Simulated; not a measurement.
## Choice of functional: Ag

```
CELL_PARAMETERS angstrom
2.75145 0.00000 0.00000
0.00000 2.75145 0.00000
0.00000 0.00000 2.75145
ATOMIC_POSITIONS crystal
Ag 0.00000 0.00000 0.00000
```

The structure comes from a relaxation in the same program, started in the sc type, and has space group Pm-3m. Whether it is a known phase or the ground state wasn't checked.

One fixed cell is solved with several functionals by all-electron LAPW, scalar-relativistically. A positive pressure means that the functional wants a larger cell.

The runs use a Γ-centred 12×12×12 k mesh, Fermi–Dirac smearing of 0.05 eV, basis error target 0.25 meV/atom, no spin polarisation.

| setting | P (GPa) | lowest level at Γ above −25 eV, from the valence-band top or, without a gap, the Fermi level (eV) |
| --- | --- | --- |
| PBE | -0.02 | -6.35 |
| LDA | -8.71 | -6.38 |
| PBEsol | ? | -6.37 |
| r²SCAN | ? | -6.48 |

Question: Give the missing entry: row "PBEsol", column "P (GPa)".

Answer: -5.21.

Question: Fill in "P (GPa)" for the row "r²SCAN".

Answer: -2.72.

Run times: 4 timed runs behind this took 7.6 to 14 s of wall time each, on one thread (processor not recorded). The program was a development build.
